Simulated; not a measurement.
# RuN2: one candidate structure, part 2 of 2

Where does RuN2 go from the start given, fluorite type (Fm-3m, No. 225)?

DFT PBE, scalar-relativistic, plane waves, PAW. The steps go on from the part before.

## (4) The relaxation

input.yaml reads:

```yaml
crystal:
  lattice:
    - [0.0, 2.4202801299, 2.4202801299]
    - [2.4202801299, 0.0, 2.4202801299]
    - [2.4202801299, 2.4202801299, 0.0]
  atoms:
    - { symbol: Ru, position: [0.0, 0.0, 0.0] }
    - { symbol: "N", position: [0.25, 0.25, 0.25] }
    - { symbol: "N", position: [0.75, 0.75, 0.75] }
basis:
  ecutwfc: 420
kpoints:
  mp_grid: { grid: [16, 16, 16] }
hamiltonian:
  xc: pbe
scf:
  occupations: { method: gaussian, width: 0.1 }
output:
  forces: true
  stress: true
  eigenvalues: true
relax:
  adjacent_minimum: "off"
  f_tol: 0.01
  max_steps: 80
  cell: { stress_tol: 0.05 }
```

Command:

```
dft run input.yaml --threads 1 --pin off --max-ram 2560MiB --backend cpu --events-out ev --progress --plain --runs-dir out
```

The log of the run, cut to the lines that bear on the results:

```text
Warning: RAYON_NUM_THREADS=1 ignored (pool sized by the plan → 1); use --threads N
[...]
Pseudopotentials: kind: paw
Pseudopotential: Ru, paw, valence charge 16, recommended cutoff 420 eV (normal), Ru.paw
Pseudopotential: N, paw, valence charge 5, recommended cutoff 420 eV (normal), N.paw
Functional definition: PBE
[...]
Crystal: 3 atoms, lattice volume = 28.355 Å³
Basis set: ecut = 420 eV, 537 PW (Γ), exchange–correlation on 48×48×48 points (8 copies of the dense FFT grid, shifted against one another)
Bands: 17, of which v1, the nominal top of the filled ones, is band 13 counted from 1 (12 counted from 0)
Symmetry: 48 space group operations
Space group: Fm-3m (ITA 225), of the structure as read, at distance tolerance 3.0e-5 Å
k-points: 145 of 4096
[...]
SCF iter   1: F=—  HF=-6643.450867 eV  |F-HF|=—  |Δ(HF+E_count)|=         —  Δρ=1.88e-2  dr2=2.26e-2  ethr=1.77e-3  ⟨swp⟩=5.6  Hψ=11764  notcnv=0
[...]
        0.000000       0.000000      -0.027311
  P = ⅓ Tr σ = -0.0273 GPa (-0.273 kbar)
--- Band table (eV; the first three rows and the last of 145) ---
  k-point 0: bands = ["-58.0334", "-27.9613", "-27.9613", "-27.9613", "-1.7778", "4.3107", "8.1584", "8.1584", "8.1584", "13.5971", "13.5971", "15.6348", "15.6348", "15.6348", "20.7113", "20.7113", "20.7113"]
[...]
--- Relaxed structure (2 steps of the walk, 2 accepted, 1 SCFs on fresh bases) ---
  F+E_penalty+E_count = -6643.45144300 eV   max|allowed force component| = 2.097e-16 eV/Å   (the final SCF, on the basis selected at the relaxed cell)
  cell:  # Å, volume = 28.3403 Å³
    - [-1.592303760279872e-35, 2.4198675774522216, 2.4198675774522216]
    - [2.4198675774522216, -3.0253771445317565e-35, 2.4198675774522216]
    - [2.4198675774522216, 2.4198675774522216, 1.7515341363078592e-35]
  atoms:
    - { symbol: Ru, position: [2.2725752321109067e-35, -2.3830956081406163e-35, -2.479800937166612e-35] }
    - { symbol: N, position: [0.25, 0.25, 0.25] }
    - { symbol: N, position: [0.7500000000000001, 0.7500000000000001, 0.7500000000000001] }
```

Wall time 29 s (1 thread of Intel Xeon at 2.50GHz (Skylake/Cascade Lake), shared host); peak memory 0.39 GiB.

Relaxation path:

```
step  energy from step 1 (eV/cell)  largest force component (eV/Å)  pressure (GPa)  volume (Å³)
   1                        0.0000                          0.0000           -0.18        28.35
   2                       -0.0001                          0.0000           -0.02        28.34
   3                        0.0000                          0.0000           -0.03        28.34
```

Step 1 is the start. Step 3 repeats the geometry before it on a plane-wave basis chosen anew for that cell, so its energy need not be comparable with the rows above.

Lengths and angles in the start's conventional setting:

|  | before | after | change |
| --- | --- | --- | --- |
| a (Å) | 4.841 | 4.840 | 0.0 % |
| b (Å) | 4.841 | 4.840 | 0.0 % |
| c (Å) | 4.841 | 4.840 | 0.0 % |
| volume (Å³/atom) | 9.45 | 9.45 | -0.1 % |
| shortest distance (Å) | 2.096 | 2.096 | 0.0 % |
| space group (0.01 Å) | Fm-3m | Fm-3m | same |

Forces and stress were held to the start's 48 operations: a distortion of lower symmetry was not tested.

## (5) Changed: ecutwfc 550 eV, scf.algorithm density_mixing

input.yaml reads:

```yaml
crystal:
  lattice:
    - [0.0, 2.4198675775, 2.4198675775]
    - [2.4198675775, 0.0, 2.4198675775]
    - [2.4198675775, 2.4198675775, 0.0]
  atoms:
    - { symbol: Ru, position: [0.0, 0.0, 0.0] }
    - { symbol: "N", position: [0.25, 0.25, 0.25] }
    - { symbol: "N", position: [0.75, 0.75, 0.75] }
basis:
  ecutwfc: "550 eV"
kpoints:
  mp_grid: { grid: [16, 16, 16] }
hamiltonian:
  xc: pbe
scf:
  occupations: { method: gaussian, width: 0.1 }
  algorithm: density_mixing
output:
  forces: true
  eigenvalues: true
  stress: true
```

Command:

```
dft run input.yaml --threads 1 --pin off --max-ram 2560MiB --backend cpu --events-out ev --progress --plain --runs-dir out
```

The log of the run, cut to the lines that bear on the results:

```text
Warning: RAYON_NUM_THREADS=1 ignored (pool sized by the plan → 1); use --threads N
[...]
Pseudopotentials: kind: paw
Pseudopotential: Ru, paw, valence charge 16, recommended cutoff 420 eV (normal), Ru.paw
Pseudopotential: N, paw, valence charge 5, recommended cutoff 420 eV (normal), N.paw
Functional definition: PBE
[...]
Crystal: 3 atoms, lattice volume = 28.340 Å³
Basis set: ecut = 550 eV, 869 PW (Γ), exchange–correlation on 54×54×54 points (8 copies of the dense FFT grid, shifted against one another)
Bands: 17, of which v1, the nominal top of the filled ones, is band 13 counted from 1 (12 counted from 0)
Symmetry: 48 space group operations
Space group: Fm-3m (ITA 225), of the structure as read, at distance tolerance 3.0e-5 Å
k-points: 145 of 4096
[...]
SCF iter   1: F=—  HF=-6643.462659 eV  |F-HF|=—  |Δ(HF+E_count)|=         —  Δρ=1.91e-2  dr2=2.23e-2  ethr=1.77e-3  ⟨swp⟩=5.6  Hψ=11814  notcnv=0
[...]
SCF iter   6: F=-6643.463372 eV  HF=-6643.463372 eV  |F-HF|=1.82e-9  |Δ(HF+E_count)|=   4.92e-8  Δρ=4.26e-6  dr2=4.64e-9  ethr=3.85e-10  ⟨swp⟩=6.0  Hψ=11647  notcnv=0
[...]
SCF converged after 6 iterations
Free energy (F): -6643.463372 eV
[...]
E sigma→0 (E₀):  -6643.457594 eV
Entropy (-TS):   -0.011555 eV (-3.852 meV/atom)
Fermi energy:    15.432926 eV
[...]
--- Forces (eV/Å), atoms counted from 1 ---
  atom   1  Ru    -0.00000000     0.00000000     0.00000000
  atom   2  N     -0.00000000    -0.00000000     0.00000000
  atom   3  N      0.00000000    -0.00000000     0.00000000
[...]
--- Stress (GPa, compression-positive) ---
       -0.058072      -0.000000       0.000000
       -0.000000      -0.058072       0.000000
       -0.000000       0.000000      -0.058072
  P = ⅓ Tr σ = -0.0581 GPa (-0.581 kbar)
--- Band table (eV; the first three rows and the last of 145) ---
  k-point 0: bands = ["-58.0373", "-27.9634", "-27.9634", "-27.9634", "-1.7774", "4.3123", "8.1583", "8.1583", "8.1583", "13.5965", "13.5965", "15.6342", "15.6342", "15.6342", "20.7109", "20.7109", "20.7109"]
[...]
```

It took 11 s on 1 thread of Intel Xeon at 2.50GHz (Skylake/Cascade Lake), shared host; peak memory 0.39 GiB.

```tsv
run	ending	energy change	pressure (GPa)	gap (eV)	force (eV/Å)	cycles	time
step 4	converged	0	0.0	0.00	0.00	-	29 s
variant	converged	-4.0 meV/atom	-0.1	0.00	0.00	6	11 s
```

Changing the cutoff and solver moves the energy by -4.0 meV/atom. More plane waves (550 against 420 eV) lower the energy, so the reference carries about that much basis error.

## (6) Results

This closing draws on all 2 parts. Changes of volume or cell count from the first structure of part 1.

Formation energies count from the elements, computed with the same settings in runs not shown here.

```
                          quantity                                                                      value
               cell (conventional)  a = 4.840 Å, b = 4.840 Å, c = 4.840 Å, α = 90.00°, β = 90.00°, γ = 90.00°
                       space group                                                            Fm-3m (No. 225)
                            volume                                                               9.45 Å³/atom
                   gap on the mesh                                                               none (metal)
formation energy from the elements                                                             +1.090 eV/atom
```

The space group stayed Fm-3m, and from the first guess the volume went from 9.10 to 9.45 Å³/atom. The formation energy of +1.09 eV/atom is positive, so the elements lie lower than this structure; another structure of the compound can lie lower.
